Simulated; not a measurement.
# ZrO2 under strain — field gradients at the nuclei

The cell is a COD entry, relaxed with PBE at fixed cell and then changed (z stretched by 2 %, ions relaxed).

```cif
data_structure
_symmetry_space_group_name_H-M 'P 1'
_symmetry_Int_Tables_number 1
_cell_length_a 5.2600
_cell_length_b 5.0680
_cell_length_c 5.1785
_cell_angle_alpha 90.000
_cell_angle_beta 90.000
_cell_angle_gamma 90.000
_cell_volume 138.05
loop_
_atom_site_label
_atom_site_type_symbol
_atom_site_fract_x
_atom_site_fract_y
_atom_site_fract_z
_atom_site_occupancy
Zr1 Zr 0.96916 0.73342 0.75100 1
Zr2 Zr 0.03084 0.26658 0.25100 1
Zr3 Zr 0.46916 0.26658 0.75100 1
Zr4 Zr 0.53084 0.73342 0.25100 1
O5 O 0.63488 0.93309 0.89439 1
O6 O 0.36512 0.06691 0.39439 1
O7 O 0.13488 0.06691 0.89439 1
O8 O 0.86512 0.93309 0.39439 1
O9 O 0.77021 0.46292 0.99861 1
O10 O 0.22979 0.53708 0.49861 1
O11 O 0.27021 0.53708 0.99861 1
O12 O 0.72979 0.46292 0.49861 1
```

Sites (sets of like atoms) are named by element and the number of their first atom in this list.

All values are calculated (DFT, PBE, plane waves and PAW, scalar-relativistic, 420 eV cutoff, Γ-centred 6×6×6 k-points, Fermi–Dirac smearing 0.02 eV), not measured.

Conventions: |V_zz| ≥ |V_yy| ≥ |V_xx|, η = (V_xx − V_yy)/V_zz, C_Q = eQV_zz/h. ν_Q = 3|C_Q|/[2I(2I − 1)].

⁹¹Zr: I = 5/2, Q = -176.0 mb; ¹⁷O: I = 5/2, Q = -25.58 mb. Nuclear quadrupole moments: year-2017 set (Pyykkö).

(1) What field gradients does the calculation give at each kind of site?

Results:

(1) 

| site | atoms (order as listed) | first shell | C_Q (MHz) | η | ν_Q (MHz) |
| --- | --- | --- | --- | --- | --- |
| Zr | 1, 2, 3, 4 | 7 O at 2.04–2.27 Å | 18.2 | 0.84 | 2.73 |
| O5 | 5, 6, 7, 8 | 3 Zr at 2.04–2.18 Å; also 1 Zr at 3.26 Å | 1.66 | 0.67 | 0.250 |
| O9 | 9, 10, 11, 12 | 4 Zr at 2.14–2.27 Å | -1.15 | 0.33 | 0.172 |

Without spin–orbit coupling (the program notes it for Zr) the gradients can shift by some per cent, and by up to a factor of two, as the program warns.

The relaxation (6 steps) took 17 s of wall time (62 s of CPU time) and 0.89 GiB at its peak, on 4 threads of AMD EPYC 9R45 (Zen 5) (x86_64; 16 cores open to the job, memory cap 8.0 GiB, no GPU), a shared host with a load of 0.3 a core.
